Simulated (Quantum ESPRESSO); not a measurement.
# HfGe (Pm-3m) in Quantum ESPRESSO: further runs

The runs below take HfGe through phonon dispersion, with LDA, PBE, PBEsol.

All numbers are computed with Quantum ESPRESSO 7.5; they aren't measurements. Logs are shortened: lines on timing, memory, paths and dates and some standing lists are left out, and cuts for length are marked.

## Step 1: The structure

It takes space group Pm-3m (No. 221, cubic). Conventional cell: a = 3.596 Å, b = 3.596 Å, c = 3.596 Å, α = 90.00°, β = 90.00°, γ = 90.00°. Around Hf (site symmetry m-3m) lie 8 Ge at 3.11 Å. Ge (site symmetry m-3m) is surrounded by 8 Hf at 3.11 Å.

The cell was built by a generator and needn't be a form met in nature.

## Step 2: Phonon dispersion, LDA

The input, pw.in:

```
&CONTROL
  calculation = 'scf'
  prefix = 'pwscf'
  outdir = './tmp'
  pseudo_dir = './pseudo'
  tprnfor = .true.
  tstress = .true.
  disk_io = 'low'
/
&SYSTEM
  ibrav = 0
  nat = 2
  ntyp = 2
  ecutwfc = 45
  ecutrho = 360
  nbnd = 20
  occupations = 'smearing'
  smearing = 'mv'
  degauss = 0.01469973
/
&ELECTRONS
  conv_thr = 4d-10
  electron_maxstep = 120
  mixing_beta = 0.5
/
ATOMIC_SPECIES
Hf   178.4900 hf_lda_v1.uspp.F.UPF
Ge    72.6300 ge_lda_v1.4.uspp.F.UPF
CELL_PARAMETERS angstrom
   3.5957693100    0.0000000000    0.0000000000
   0.0000000000    3.5957693100    0.0000000000
   0.0000000000    0.0000000000    3.5957693100
ATOMIC_POSITIONS crystal
Hf     0.0000000000    0.0000000000    0.0000000000
Ge     0.5000000000    0.5000000000    0.5000000000
K_POINTS automatic
6 6 6 0 0 0
```

The input, relax.in:

```
&CONTROL
  calculation = 'vc-relax'
  prefix = 'pwscf'
  outdir = './tmp'
  pseudo_dir = './pseudo'
  tprnfor = .true.
  tstress = .true.
  disk_io = 'low'
  nstep = 40
  forc_conv_thr = 0.0001
  etot_conv_thr = 1d-06
/
&SYSTEM
  ibrav = 0
  nat = 2
  ntyp = 2
  ecutwfc = 45
  ecutrho = 360
  nbnd = 20
  occupations = 'smearing'
  smearing = 'mv'
  degauss = 0.01469973
/
&ELECTRONS
  conv_thr = 4d-10
  electron_maxstep = 120
  mixing_beta = 0.5
/
&IONS
  ion_dynamics = 'bfgs'
/
&CELL
  cell_dynamics = 'bfgs'
  press = 0
  press_conv_thr = 0.2
/
ATOMIC_SPECIES
Hf   178.4900 hf_lda_v1.uspp.F.UPF
Ge    72.6300 ge_lda_v1.4.uspp.F.UPF
CELL_PARAMETERS angstrom
   3.5957693100    0.0000000000    0.0000000000
   0.0000000000    3.5957693100    0.0000000000
   0.0000000000    0.0000000000    3.5957693100
ATOMIC_POSITIONS crystal
Hf     0.0000000000    0.0000000000    0.0000000000
Ge     0.5000000000    0.5000000000    0.5000000000
K_POINTS automatic
6 6 6 0 0 0
```

The input, scf2.in:

```
&CONTROL
  calculation = 'scf'
  prefix = 'pwscf'
  outdir = './tmp'
  pseudo_dir = './pseudo'
  tprnfor = .true.
  tstress = .true.
  disk_io = 'low'
/
&SYSTEM
  ibrav = 0
  nat = 2
  ntyp = 2
  ecutwfc = 45
  ecutrho = 360
  nbnd = 20
  occupations = 'smearing'
  smearing = 'mv'
  degauss = 0.01469973
/
&ELECTRONS
  conv_thr = 1d-13
  electron_maxstep = 120
  mixing_beta = 0.5
  startingpot = 'file'
  startingwfc = 'file'
/
ATOMIC_SPECIES
Hf   178.4900 hf_lda_v1.uspp.F.UPF
Ge    72.6300 ge_lda_v1.4.uspp.F.UPF
CELL_PARAMETERS angstrom
   3.2738009996    0.0000000000    0.0000000000
   0.0000000000    3.2738009996    0.0000000000
   0.0000000000    0.0000000000    3.2738009996
ATOMIC_POSITIONS crystal
Hf     0.0000000000    0.0000000000    0.0000000000
Ge     0.5000000000    0.5000000000    0.5000000000
K_POINTS automatic
6 6 6 0 0 0
```

The input, ph.in:

```
phonon_bands of HfGe
&INPUTPH
  prefix = 'pwscf'
  outdir = './tmp'
  tr2_ph = 1d-18
  fildyn = 'dyn'
  niter_ph = 90
  alpha_mix(1) = 0.4
  ldisp = .true.
  nq1 = 2
  nq2 = 2
  nq3 = 2
/
```

The input, q2r.in:

```
&INPUT
  fildyn = 'dyn'
  zasr = 'crystal'
  flfrc = 'fc'
/
```

The input, matdyn.in:

```
&INPUT
  asr = 'crystal'
  flfrc = 'fc'
  flfrq = 'freq'
  q_in_cryst_coord = .true.
  flvec = ' '
/
80
 0.0000000000  0.0000000000  0.0000000000
 0.0000000000  0.0500000000  0.0000000000
 0.0000000000  0.1000000000  0.0000000000
 0.0000000000  0.1500000000  0.0000000000
 0.0000000000  0.2000000000  0.0000000000
 0.0000000000  0.2500000000  0.0000000000
 0.0000000000  0.3000000000  0.0000000000
 0.0000000000  0.3500000000  0.0000000000
 0.0000000000  0.4000000000  0.0000000000
 0.0000000000  0.4500000000  0.0000000000
 0.0000000000  0.5000000000  0.0000000000
 0.0500000000  0.5000000000  0.0000000000
 0.1000000000  0.5000000000  0.0000000000
 0.1500000000  0.5000000000  0.0000000000
 0.2000000000  0.5000000000  0.0000000000
 0.2500000000  0.5000000000  0.0000000000
 0.3000000000  0.5000000000  0.0000000000
 0.3500000000  0.5000000000  0.0000000000
 0.4000000000  0.5000000000  0.0000000000
 0.4500000000  0.5000000000  0.0000000000
 0.5000000000  0.5000000000  0.0000000000
 0.4642857143  0.4642857143  0.0000000000
 0.4285714286  0.4285714286  0.0000000000
 0.3928571429  0.3928571429  0.0000000000
 0.3571428571  0.3571428571  0.0000000000
 0.3214285714  0.3214285714  0.0000000000
 0.2857142857  0.2857142857  0.0000000000
 0.2500000000  0.2500000000  0.0000000000
 0.2142857143  0.2142857143  0.0000000000
 0.1785714286  0.1785714286  0.0000000000
 0.1428571429  0.1428571429  0.0000000000
 0.1071428571  0.1071428571  0.0000000000
 0.0714285714  0.0714285714  0.0000000000
 0.0357142857  0.0357142857  0.0000000000
 0.0000000000  0.0000000000  0.0000000000
 0.0277777778  0.0277777778  0.0277777778
 0.0555555556  0.0555555556  0.0555555556
 0.0833333333  0.0833333333  0.0833333333
 0.1111111111  0.1111111111  0.1111111111
 0.1388888889  0.1388888889  0.1388888889
 0.1666666667  0.1666666667  0.1666666667
 0.1944444444  0.1944444444  0.1944444444
 0.2222222222  0.2222222222  0.2222222222
 0.2500000000  0.2500000000  0.2500000000
 0.2777777778  0.2777777778  0.2777777778
 0.3055555556  0.3055555556  0.3055555556
 0.3333333333  0.3333333333  0.3333333333
 0.3611111111  0.3611111111  0.3611111111
 0.3888888889  0.3888888889  0.3888888889
 0.4166666667  0.4166666667  0.4166666667
 0.4444444444  0.4444444444  0.4444444444
 0.4722222222  0.4722222222  0.4722222222
 0.5000000000  0.5000000000  0.5000000000
 0.4666666667  0.5000000000  0.4666666667
 0.4333333333  0.5000000000  0.4333333333
 0.4000000000  0.5000000000  0.4000000000
 0.3666666667  0.5000000000  0.3666666667
 0.3333333333  0.5000000000  0.3333333333
 0.3000000000  0.5000000000  0.3000000000
 0.2666666667  0.5000000000  0.2666666667
 0.2333333333  0.5000000000  0.2333333333
 0.2000000000  0.5000000000  0.2000000000
 0.1666666667  0.5000000000  0.1666666667
 0.1333333333  0.5000000000  0.1333333333
 0.1000000000  0.5000000000  0.1000000000
 0.0666666667  0.5000000000  0.0666666667
 0.0333333333  0.5000000000  0.0333333333
 0.0000000000  0.5000000000  0.0000000000
 0.5000000000  0.5000000000  0.0000000000
 0.5000000000  0.5000000000  0.0454545455
 0.5000000000  0.5000000000  0.0909090909
 0.5000000000  0.5000000000  0.1363636364
 0.5000000000  0.5000000000  0.1818181818
 0.5000000000  0.5000000000  0.2272727273
 0.5000000000  0.5000000000  0.2727272727
 0.5000000000  0.5000000000  0.3181818182
 0.5000000000  0.5000000000  0.3636363636
 0.5000000000  0.5000000000  0.4090909091
 0.5000000000  0.5000000000  0.4545454545
 0.5000000000  0.5000000000  0.5000000000
```

The input, matdyn_dos.in:

```
&INPUT
  asr = 'crystal'
  flfrc = 'fc'
  dos = .true.
  fldos = 'phdos'
  nk1 = 9
  nk2 = 9
  nk3 = 9
  deltaE = 0.5
  flvec = ' '
  flfrq = ' '
/
```

The input, matdyn_mesh.in:

```
&INPUT
  asr = 'crystal'
  flfrc = 'fc'
  flfrq = 'mesh'
  q_in_cryst_coord = .true.
  flvec = ' '
/
512
 0.06250000  0.06250000  0.06250000
 0.06250000  0.06250000  0.18750000
 0.06250000  0.06250000  0.31250000
[... 509 further points of the even 8 x 8 x 8 mesh, shifted by half a step ...]
```

Potentials or basis: GBRV 1.5 LDA.

Started as:

```bash
$ OMP_NUM_THREADS=1 mpirun -n 4 pw.x -nk 4 -in pw.in > pw.out
$ OMP_NUM_THREADS=1 mpirun -n 4 pw.x -nk 4 -in relax.in > relax.out
$ OMP_NUM_THREADS=1 mpirun -n 4 pw.x -nk 4 -in scf2.in > scf2.out
$ OMP_NUM_THREADS=1 mpirun -n 4 ph.x -nk 4 -in ph.in > ph.out
$ OMP_NUM_THREADS=1 mpirun -n 1 q2r.x -in q2r.in > q2r.out
$ OMP_NUM_THREADS=1 mpirun -n 1 matdyn.x -in matdyn.in > matdyn.out
$ OMP_NUM_THREADS=1 mpirun -n 1 matdyn.x -in matdyn_dos.in > matdyn_dos.out
$ OMP_NUM_THREADS=1 mpirun -n 1 matdyn.x -in matdyn_mesh.in > matdyn_mesh.out
```

pw.out:

```text
This program is part of the open-source Quantum ESPRESSO suite
     for quantum simulation of materials; please cite
[... 6 lines left out ...]
     using ibrav=0 with symmetry is DISCOURAGED, use correct ibrav instead

     K-points division:     npool     =       4
     Subspace diagonalization in iterative solution of the eigenvalue problem:
     a serial algorithm will be used

     G-vector sticks info
     --------------------
     sticks:   dense  smooth     PW     G-vecs:    dense   smooth      PW
     Sum        1321     665    213                36257    12893    2205

     Using Slab Decomposition

     bravais-lattice index     =            0
     lattice parameter (alat)  =       6.7950  a.u.
     unit-cell volume          =     313.7416 (a.u.)^3
     number of atoms/cell      =            2
     number of atomic types    =            2
     number of electrons       =        26.00
     number of Kohn-Sham states=           20
     kinetic-energy cutoff     =      45.0000  Ry
     charge density cutoff     =     360.0000  Ry
     scf convergence threshold =      4.0E-10
     mixing beta               =       0.5000
     number of iterations used =            8  plain     mixing
     Exchange-correlation=  SLA  PZ   NOGX NOGC
                           (   1   1   0   0   0   0   0)

     celldm(1)=   6.795019  celldm(2)=   0.000000  celldm(3)=   0.000000
     celldm(4)=   0.000000  celldm(5)=   0.000000  celldm(6)=   0.000000

     crystal axes: (cart. coord. in units of alat)
               a(1) = (   1.000000   0.000000   0.000000 )
               a(2) = (   0.000000   1.000000   0.000000 )
               a(3) = (   0.000000   0.000000   1.000000 )

     reciprocal axes: (cart. coord. in units 2 pi/alat)
               b(1) = (  1.000000  0.000000  0.000000 )
               b(2) = (  0.000000  1.000000  0.000000 )
               b(3) = (  0.000000  0.000000  1.000000 )

     PseudoPot. # 1 for Hf read from file:
     hf_lda_v1.uspp.F.UPF
     Pseudo is Ultrasoft + core correction, Zval = 12.0
     Generated by new atomic code, or converted to UPF format
     Using radial grid of  921 points,  8 beta functions with:
                l(1) =   0
                l(2) =   0
                l(3) =   0
                l(4) =   1
                l(5) =   1
                l(6) =   2
                l(7) =   2
                l(8) =   3
     Q(r) pseudized with  6 coefficients,  rinner =    1.200   1.200   1.200
                                                       1.200   1.200   1.200
                                                       1.200

     PseudoPot. # 2 for Ge read from file:
     ge_lda_v1.4.uspp.F.UPF
     Pseudo is Ultrasoft + core correction, Zval = 14.0
     Generated by new atomic code, or converted to UPF format
     Using radial grid of  873 points,  6 beta functions with:
                l(1) =   0
                l(2) =   0
                l(3) =   1
                l(4) =   1
                l(5) =   2
                l(6) =   2
     Q(r) pseudized with  8 coefficients,  rinner =    1.400   1.400   1.400
                                                       1.400   1.400

     atomic species   valence    mass     pseudopotential
     Hf               12.00   178.49000     Hf( 1.00)
     Ge               14.00    72.63000     Ge( 1.00)

     48 Sym. Ops., with inversion, found

   Cartesian axes

     site n.     atom                  positions (alat units)
         1        Hf     tau(   1) = (   0.0000000   0.0000000   0.0000000  )
         2        Ge     tau(   2) = (   0.5000000   0.5000000   0.5000000  )

     number of k points=    20  Marzari-Vanderbilt smearing, width (Ry)=  0.0147
                       cart. coord. in units 2pi/alat
        k(    1) = (   0.0000000   0.0000000   0.0000000), wk =   0.0092593
        k(    2) = (   0.0000000   0.0000000   0.1666667), wk =   0.0555556
        k(    3) = (   0.0000000   0.0000000   0.3333333), wk =   0.0555556
        k(    4) = (   0.0000000   0.0000000  -0.5000000), wk =   0.0277778
        k(    5) = (   0.0000000   0.1666667   0.1666667), wk =   0.1111111
        k(    6) = (   0.0000000   0.1666667   0.3333333), wk =   0.2222222
[... 12 lines left out ...]
        k(   19) = (   0.3333333  -0.5000000  -0.5000000), wk =   0.0555556
        k(   20) = (  -0.5000000  -0.5000000  -0.5000000), wk =   0.0092593

     Dense  grid:    36257 G-vectors     FFT dimensions: (  45,  45,  45)

     Smooth grid:    12893 G-vectors     FFT dimensions: (  30,  30,  30)

     Check: negative core charge=   -0.000002

     Initial potential from superposition of free atoms

     starting charge      23.9993, renormalised to      26.0000

     negative rho (up, down):  1.168E-01 0.000E+00
     Starting wfcs are   22 randomized atomic wfcs

     Self-consistent Calculation

     iteration #  1     ecut=    45.00 Ry     beta= 0.50
     Davidson diagonalization with overlap
     ethr =  1.00E-02,  avg # of iterations =  3.2

     negative rho (up, down):  1.112E-01 0.000E+00

     total energy              =    -370.40501241 Ry
     estimated scf accuracy    <       4.11608181 Ry

     iteration #  2     ecut=    45.00 Ry     beta= 0.50
     Davidson diagonalization with overlap
     ethr =  1.00E-02,  avg # of iterations =  2.0
[... 69 lines left out ...]
     iteration # 10     ecut=    45.00 Ry     beta= 0.50
     Davidson diagonalization with overlap
     ethr =  1.19E-10,  avg # of iterations =  2.0

     negative rho (up, down):  1.126E-01 0.000E+00

     End of self-consistent calculation

          k = 0.0000 0.0000 0.0000 (  1575 PWs)   bands (ev):

   -51.8275 -20.3365 -20.3365 -20.3365 -13.3488 -13.3488 -13.3434 -13.3434
   -13.3434   0.5861   9.8915   9.8915  12.3365  12.3365  12.3365  13.5061
    13.6362  13.6362  13.6362  21.0286

          k = 0.0000 0.0000 0.1667 (  1599 PWs)   bands (ev):

   -51.8266 -20.3666 -20.3342 -20.3342 -13.3486 -13.3446 -13.3440 -13.3440
   -13.3432   0.9114   8.9027  10.0377  11.6058  11.6058  11.6989  13.6915
    14.6026  14.6026  15.4321  19.7418
[... 37 lines left out ...]
          k = 0.0000 0.3333-0.5000 (  1594 PWs)   bands (ev):

   -51.8217 -20.4437 -20.4120 -20.3193 -13.3522 -13.3476 -13.3468 -13.3412
   -13.3266   2.8881   7.0286   8.8113  10.4003  11.5658  12.5608  13.9859
    14.6582  15.1590  15.2445  19.2466

          k = 0.0000-0.5000-0.5000 (  1628 PWs)   bands (ev):

   -51.8209 -20.4401 -20.4401 -20.3167 -13.3544 -13.3482 -13.3482 -13.3400
   -13.3237   3.0432   8.3186   8.3186   9.2279  12.2513  12.2513  13.5759
    14.1302  14.9864  15.2539  20.1242

          k = 0.1667 0.1667 0.1667 (  1593 PWs)   bands (ev):

   -51.8250 -20.3629 -20.3601 -20.3601 -13.3452 -13.3452 -13.3448 -13.3423
   -13.3423   1.4975   9.2058   9.3680   9.3680  11.9211  11.9211  13.9471
    14.6722  14.6722  17.9652  20.7837
[... 19 lines left out ...]
          k = 0.1667 0.3333-0.5000 (  1602 PWs)   bands (ev):

   -51.8209 -20.4406 -20.4092 -20.3475 -13.3519 -13.3478 -13.3474 -13.3371
   -13.3264   3.1089   7.2487   8.5479  10.6992  11.0905  12.2281  12.7729
    14.9371  15.7168  16.6659  19.2308

          k = 0.1667-0.5000-0.5000 (  1616 PWs)   bands (ev):

   -51.8201 -20.4371 -20.4371 -20.3448 -13.3530 -13.3485 -13.3485 -13.3358
   -13.3236   3.3148   8.0777   8.0777   9.8762  11.0906  12.6134  12.6134
    15.0136  15.3097  16.1588  19.5607

          k = 0.3333 0.3333 0.3333 (  1580 PWs)   bands (ev):

   -51.8201 -20.4074 -20.4058 -20.4058 -13.3506 -13.3480 -13.3480 -13.3296
   -13.3296   3.2994   8.1675   8.1675   9.0169  12.0353  12.2592  12.2592
    15.9616  15.9616  16.3810  18.9780

          k = 0.3333 0.3333-0.5000 (  1604 PWs)   bands (ev):

   -51.8193 -20.4343 -20.4038 -20.4030 -13.3511 -13.3484 -13.3484 -13.3296
   -13.3256   3.6689   7.5723   8.0284   9.4134  11.5076  12.2733  13.0612
    15.1005  16.8131  17.2099  17.4340

          k = 0.3333-0.5000-0.5000 (  1608 PWs)   bands (ev):

   -51.8185 -20.4312 -20.4312 -20.4006 -13.3504 -13.3489 -13.3489 -13.3275
   -13.3234   4.0596   7.6647   7.6647   8.6885  11.7242  13.4067  13.4067
    15.0688  15.4078  17.2989  18.7246

          k =-0.5000-0.5000-0.5000 (  1568 PWs)   bands (ev):

   -51.8177 -20.4280 -20.4280 -20.4280 -13.3491 -13.3491 -13.3491 -13.3233
   -13.3233   4.6909   7.4822   7.4822   7.4822  13.9101  13.9101  13.9101
    15.0968  15.0968  16.1678  17.5943

     the Fermi energy is    10.9430 ev

!    total energy              =    -371.64770504 Ry
     estimated scf accuracy    <          5.5E-11 Ry
     smearing contrib. (-TS)   =      -0.00124590 Ry
     internal energy E=F+TS    =    -371.64645914 Ry

     The total energy is F=E-TS. E is the sum of the following terms:
     one-electron contribution =    -149.00691159 Ry
     hartree contribution      =      91.24614661 Ry
     xc contribution           =    -132.26271532 Ry
     ewald contribution        =    -181.62297884 Ry

     convergence has been achieved in  10 iterations

     negative rho (up, down):  1.126E-01 0.000E+00

     Forces acting on atoms (cartesian axes, Ry/au):

     atom    1 type  1   force =     0.00000000    0.00000000    0.00000000
     atom    2 type  2   force =     0.00000000    0.00000000    0.00000000

     Total force =     0.000000     Total SCF correction =     0.000000

     Computing stress (Cartesian axis) and pressure

     negative rho (up, down):  1.126E-01 0.000E+00
          total   stress  (Ry/bohr**3)                   (kbar)     P=     -213.72
  -0.00145283   0.00000000   0.00000000         -213.72        0.00        0.00
   0.00000000  -0.00145283   0.00000000            0.00     -213.72        0.00
   0.00000000   0.00000000  -0.00145283            0.00        0.00     -213.72

=------------------------------------------------------------------------------=
   JOB DONE.
=------------------------------------------------------------------------------=
```

It took 6.3 min on 4 MPI ranks of Arm Neoverse V1, shared host; peak memory 0.6 GiB.

Results:

| Quantity | Value |
| --- | --- |
| Free energy | -5057.4919 eV |
| Relaxed volume | 17.54 Å³/atom |
| Relaxed cell | a = 3.274 Å, b = 3.274 Å, c = 3.274 Å, α = 90.00°, β = 90.00°, γ = 90.00° |
| Space group after relaxing (to 0.05 Å) | Pm-3m (No. 221) |
| Pressure after relaxing | -0.3 GPa |
| Band gap on the k mesh | none (metal or under the smearing width) |
| Highest phonon frequency | 192 cm⁻¹ |
| Most unstable mode | 63i cm⁻¹ |

Step by step:
```csv
step,energy change (eV),largest force (eV/Å),pressure (GPa),volume (Å³)
1,0.0000,0.0000,-21.37,46.49
2,-0.5870,0.0000,-16.49,41.61
3,-0.9752,0.0000,0.58,34.94
4,-0.9754,0.0000,-0.18,35.13
5,-0.9754,0.0000,0.00,35.09
6,-0.9754,0.0000,0.00,35.09
```

Final structure:
```yaml
crystal:
  lattice:
    - [3.27380, 0.00000, 0.00000]
    - [0.00000, 3.27380, 0.00000]
    - [0.00000, 0.00000, 3.27380]
  atoms:
    - { symbol: Hf, position: [0.00000, 0.00000, 0.00000] }
    - { symbol: Ge, position: [0.50000, 0.50000, 0.50000] }
```

Levels at points of the mesh, in eV from the Fermi level:
```tsv
k point	band 10	band 11	band 12	band 13	band 14	band 15	band 16	band 17
(0.00, 0.00, 0.00)	-11.94	-1.65	-1.65	2.03	2.03	2.03	3.83	3.83
(0.00, 0.00, -0.50)	-9.02	-6.67	-0.69	-0.55	-0.55	4.18	5.50	6.69
(0.00, -0.50, -0.50)	-8.74	-3.03	-3.03	-1.91	1.70	1.70	4.21	4.55
(-0.50, -0.50, -0.50)	-5.86	-4.69	-4.69	-4.69	4.14	4.14	4.14	6.10
```

Phonon frequencies in cm⁻¹ (negative: imaginary):
| q point | frequencies |
| --- | --- |
| (0.000, 0.000, 0.000) | 0 0 0 157 157 157 |
| (0.000, 0.350, 0.000) | -56 -56 95 125 125 165 |
| (0.200, 0.500, 0.000) | -50 -41 60 104 159 173 |
| (0.464, 0.464, 0.000) | -18 -6 13 77 191 192 |
| (0.214, 0.214, 0.000) | -47 -46 81 129 140 169 |
| (0.028, 0.028, 0.028) | -10 -10 17 155 157 157 |
| (0.222, 0.222, 0.222) | -28 -28 52 143 154 154 |
| (0.417, 0.417, 0.417) | 62 87 87 135 135 148 |
| (0.367, 0.500, 0.367) | 54 59 96 122 152 154 |
| (0.133, 0.500, 0.133) | -59 -20 58 117 150 170 |
| (0.500, 0.500, 0.091) | 9 9 33 81 189 189 |
| (0.500, 0.500, 0.409) | 87 87 98 121 138 138 |

Phonon frequencies at the corners of the path (cm⁻¹, interpolated; i marks imaginary ones):
| point | frequencies |
| --- | --- |
| Γ | 0 0 0 157 157 157 |
| X | 63i 63i 107 116 116 167 |
| M | 15i 15i 17 76 192 192 |
| R | 102 102 102 124 124 124 |

Phonon states per cell in windows of 20 cm⁻¹ (negative: imaginary):
```csv
from (cm⁻¹),total,Hf,Ge
-80,0.01,0.01,0.00
-60,0.69,0.58,0.11
-40,0.55,0.43,0.12
-20,0.21,0.16,0.05
0,0.19,0.14,0.05
20,0.26,0.17,0.09
40,0.48,0.34,0.14
60,0.48,0.39,0.09
80,0.24,0.11,0.13
100,0.40,0.03,0.38
120,0.52,0.08,0.45
140,0.63,0.16,0.46
160,1.14,0.32,0.81
180,0.17,0.06,0.11
```

Caveat: the mesh is thin for the phonons of a metal; some modes are imaginary; the volume moved by over 15 % at a fixed basis, so the end points are rough; the q mesh is small, so phonon branches between its points and thermal values are rough. Spin-orbit coupling is left out, which matters for the levels of Hf.

(Continued in part 2 of 3.)
